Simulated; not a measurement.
## Settings compared: EuO

Launch command:

```bash
dft run input.yaml --threads 1 --pin off --max-ram 2560MiB --backend cpu --events-out ev --progress --plain --runs-dir out
```

Input:

```yaml
crystal:
  lattice:
    - [5.16802288, 2.58401144, 2.58401144]
    - [2.58401144, 5.16802288, 2.58401144]
    - [2.58401144, 2.58401144, 5.16802288]
  atoms:
    - { symbol: Eu, position: [0.0, 0.0, 0.0], spin: 6.8 }
    - { symbol: Eu, position: [0.5, 0.5, 0.5], spin: 6.8 }
    - { symbol: O, position: [0.25, 0.25, 0.25] }
    - { symbol: O, position: [0.75, 0.75, 0.75] }
kpoints:
  mp_grid: { grid: [6, 6, 6], shift: [0, 0, 0] }
magnetization:
  spin_polarized: true
scf:
  occupations: { method: fermi_dirac }
hamiltonian:
  pseudopotentials: { kind: paw }
  xc: r2scan
  hubbard:
    projectors: all-electron-ortho-atomic
    sites: [{ species: Eu, l: f, u_eff: 6.8 }]
basis:
  ecutwfc: 500
output:
  forces: true
  stress: true
  eigenvalues: true
relax:
  max_steps: 40
  cell: {}
```

Origin of the cell: a known structure type with other elements, at an estimated volume, so it need not be a known compound.

The smearing width isn't typed, so it takes its default of 0.1 eV.

Output of this run (shortened):

```
basis.fft_grid_basis auto: the FFT boxes are laid along the combinations [[1, 0, -1], [0, 1, -1], [0, 0, 1]] of the cell's own vectors, 3.654, 3.654 and 6.330 Å long. The dense box has 27×27×48 points. […]
Eu: projections on atomic orbitals take those of the free atom [Kr 4d10] 4f7 5s2 5p6 5d0 6s2, of charge +0.00 (hamiltonian.pseudopotentials.projection_atoms); the dataset's partial waves leav […]
O: projections on atomic orbitals take those of the free atom [He] 2s2 2p4, of charge +0.00 (hamiltonian.pseudopotentials.projection_atoms); the dataset's partial waves leave at most 1.9e-8 o […]
Pseudopotentials: kind: paw
Pseudopotential: Eu, paw, valence charge 17, recommended cutoff 500 eV (meta_gga), Eu.paw
Pseudopotential: O, paw, valence charge 6, recommended cutoff 500 eV (meta_gga), O.paw
Functional definition: r2SCAN
  exchange = r2scan_x(k0 = k0, k1 = k1, a1 = a1)
  correlation = r2scan_c
Crystal: 4 atoms, lattice volume = 69.015 Å³
Basis set: ecut = 500 eV, 1779 PW (Γ), FFT grids on a1−a3, a2−a3, a3, exchange–correlation on 108×108×192 points (64 copies of the dense FFT grid, shifted against one another)
[… 12 lines left out …]
Initial density: superposition of atomic densities (chi_scale 0.1, normalization cell)
Starting moments: Σ|m| = 13.6 μB on 2 of 4 sites
Functional: x = r2scan, c = r2scan; τ floored in thin density (d = 2e-4 eV/Å³)
SCF iter   1: F=—  HF=-18697.385628 eV  Δρ=3.52e-1  dr2=1.42e1  dr2_τ=8.01e-1  dr2_m=6.11e1  M=14.000 μB ∫|m|=14.458 μB
SCF iter   2: F=—  HF=-18679.281265 eV  Δρ=7.12e-2  dr2=3.36e0  dr2_τ=1.63e-1  dr2_m=1.36e0  M=14.000 μB ∫|m|=14.459 μB  defer=133  κ⁻¹=1.0e0(r=1)
SCF iter   3: F=—  HF=-18685.978922 eV  Δρ=2.20e-2  dr2=5.41e-1  dr2_τ=2.64e-2  dr2_m=3.17e-2  M=14.000 μB ∫|m|=14.505 μB  defer=140  κ⁻¹=9.5e-3(r=2)
SCF iter   4: F=—  HF=-18694.091030 eV  Δρ=8.35e-3  dr2=1.32e-1  dr2_τ=8.26e-3  dr2_m=1.04e-2  M=14.000 μB ∫|m|=14.492 μB  defer=160  κ⁻¹=5.3e-3(r=3)
SCF iter   5: F=—  HF=-18699.038972 eV  Δρ=9.12e-3  dr2=1.25e-2  dr2_τ=6.32e-3  dr2_m=3.56e-2  M=14.000 μB ∫|m|=14.476 μB  defer=174
[… 7 lines left out …]
SCF iter  13: F=—  HF=-18703.695543 eV  Δρ=2.79e-5  dr2=9.02e-7  dr2_τ=5.26e-8  dr2_m=4.82e-8  M=14.000 μB ∫|m|=14.435 μB  defer=180  κ⁻¹=7.4e-6(r=8)
SCF iter  14: F=—  HF=-18703.695509 eV  Δρ=1.53e-5  dr2=2.51e-7  dr2_τ=6.49e-9  dr2_m=1.78e-9  M=14.000 μB ∫|m|=14.435 μB  defer=180  κ⁻¹=1.0e-5(r=8)
SCF iter  15: F=—  HF=-18703.695512 eV  Δρ=1.23e-5  dr2=1.39e-7  dr2_τ=2.61e-9  dr2_m=6.55e-9  M=14.000 μB ∫|m|=14.435 μB  κ⁻¹=2.7e-6(r=8)
SCF iter  16: F=—  HF=-18703.695511 eV  Δρ=4.03e-6  dr2=7.73e-9  dr2_τ=2.58e-9  dr2_m=2.34e-9  M=14.000 μB ∫|m|=14.435 μB  κ⁻¹=7.7e-6(r=8)
SCF iter  17: F=-18703.695512 eV  HF=-18703.695512 eV  Δρ=7.34e-7  dr2=1.82e-10  dr2_τ=3.97e-11  dr2_m=1.36e-10  M=14.000 μB ∫|m|=14.435 μB
relax step   1: F+E_penalty+E_count = -18703.695512 eV  Δ(F+E_penalty+E_count) = +0.000e0 eV  max|allowed force component| = 0.0 eV/Å  Δτ_max = 0.0000 Å  P = -1.036 GPa  Ω = 69.015 Å³  (17 SC […]
relax step   2: F+E_penalty+E_count = -18703.695060 eV  Δ(F+E_penalty+E_count) = +4.520e-4 eV  max|allowed force component| = 0.0 eV/Å  Δτ_max = 0.0000 Å  P = +1.404 GPa  Ω = 67.320 Å³  energ […]
relax step   3: F+E_penalty+E_count = -18703.698471 eV  Δ(F+E_penalty+E_count) = -2.959e-3 eV  max|allowed force component| = 0.0 eV/Å  Δτ_max = 0.0000 Å  P = -0.025 GPa  Ω = 68.285 Å³  energ […]
relax step   4: F+E_penalty+E_count = -18703.697926 eV  Δ(F+E_penalty+E_count) = +5.452e-4 eV  max|allowed force component| = 0.0 eV/Å  Δτ_max = 0.0000 Å  P = -0.028 GPa  Ω = 68.285 Å³  stress off target by 2.86e-2 GPa […]
SCF 1 converged in 17 iterations: F = -18703.697926 eV  dr2 = 1.20e-10
a single-point calculation of the run's input, under the relaxation's own `scf.mixing.negative_modes` where the relaxation goes by `scf.lower_state_search: light` itself or types `scf.max_ite […]
SCF converged after 7 iterations
Stability not checked: this state was not tested for a lower state beside it, because the mixer in use, unlike msr1, does not test its closes by its own steps (another_mixer; see scf.mixing.algorithm and scf.lower_state_search)
Magnetization: 14.0000 μB (30.0000 up, 16.0000 down)
Absolute magnetization: 14.4356 μB (∫|ρ↑−ρ↓|, with the PAW one-centre terms)
Spin contamination: 0.0332 ħ² per cell (⟨S²⟩ above its minimum at these occupations)
Per-site moments (μB) at R_I (Å): [(6.806449, 1.062133), (6.806449, 1.062133), (-0.094209, 1.062133), (-0.094209, 1.062133)]
Free energy (F): -18703.697926 eV
Harris-Foulkes:  -18703.697926 eV  (|F-HF|=2.91e-11)
Internal energy: -18703.697535 eV  (E = F + TS)
E sigma→0 (E₀):  -18703.697730 eV
Entropy (-TS):   -0.000391 eV (-0.098 meV/atom)
Fermi energy:    12.685495 eV
--- Per-component energies (eV) ---
  E_band       = 74.712286
  E_kinetic    = 1055.551270
  E_local      = -3950.907812  (includes V_loc(G=0)·N_el)
  E_nonlocal   = 1055.394274
  E_hartree    = 1556.640684
  E_xc         = -490.179426
  E_vxc        = -664.596819  (∫ρ·V_xc dr)
  E_hubbard    = 0.361702  (on-site DFT+U / exact-exchange correction)
  E_vhub       = -46.760204  (the Hubbard potential's part of the band-sum identity)
  E_paw        = -13142.901857  (= ΣΔE_a)
  E_vpaw       = -527.265969  (= ΣTr[D̂ρ^β])
  E_aug_tail   = 0.002101  (compensation charges beyond the density's cutoff)
  E_vtau       = 40.014126  (kinetic-family band-sum trace: ∫τ·v_τ [+ j·A + Jᵃ·Aᵃ] dr)
  E_ewald      = -4788.156077
  E_core_change = 0.497605  (= ΣΔE_core)
  E_smearing   = -0.000391  (= −TS)
  Σ components = -18703.697926   (vs F -18703.697926, Δ=0.00e0)
--- Forces (eV/Å), atoms counted from 1 ---
  atom   1  Eu    -0.000000     0.000000     0.000000
  atom   2  Eu    -0.000000    -0.000000     0.000000
  atom   3  O      0.000000     0.000000     0.000000
  atom   4  O      0.000000     0.000000     0.000000
  max |Σ_I F_I| component: 0.0 eV/Å
--- Stress (GPa, compression-positive) ---
       -0.028304       0.000255       0.000255
        0.000255      -0.028304       0.000255
        0.000255       0.000255      -0.028304
  P = ⅓ Tr σ = -0.0283 GPa (-0.283 kbar)
--- Relaxed structure (3 steps of the walk, 2 accepted, 1 SCFs on fresh bases) ---
  F+E_penalty+E_count = -18703.697926 eV   max|allowed force component| = 0.0 eV/Å   (the final SCF, on the basis selected at the relaxed cell)
  cell:  # Å, volume = 68.2850 Å³
    - [5.149635, 2.574715, 2.574715]
    - [2.574715, 5.149635, 2.574715]
    - [2.574715, 2.574715, 5.149635]
  atoms:
    - { symbol: Eu, position: [0.0, 0.0, 0.0] }
    - { symbol: Eu, position: [0.500000, 0.500000, 0.500000] }
    - { symbol: O, position: [0.250000, 0.250000, 0.250000] }
    - { symbol: O, position: [0.750000, 0.750000, 0.75] }
```

The same input was run again with these changes:

1. `kpoints.mp_grid.grid` [6, 6, 6] → [8, 8, 8]; `hamiltonian.xc` r2scan → pbesol
2. `crystal.symmetry` default → { detect: false }; `scf.algorithm` default → direct_min

```csv
run,end,SCF iterations,volume (Å³/atom),max force component (eV/Å),moment (μB),ΔE(σ→0) (meV/atom)
base,converged,63,17.07,0.000,14.00,0
1,converged,62,16.51,0.000,14.00,–
2,cut by time,40,–,–,–,–
```

Energies are compared only where functional, datasets, charge and starting cell are the same.

Caveats of the base run: no spin-orbit coupling, though heavy elements are present; one start, so the magnetic state may not be the lowest; the end state was compared with a single point and may differ; the relaxation held the start's symmetry, so the end may be a saddle point.

The base run ran for 77 s of wall time on 1 CPU thread(s) of a shared host, from the program's own first density.
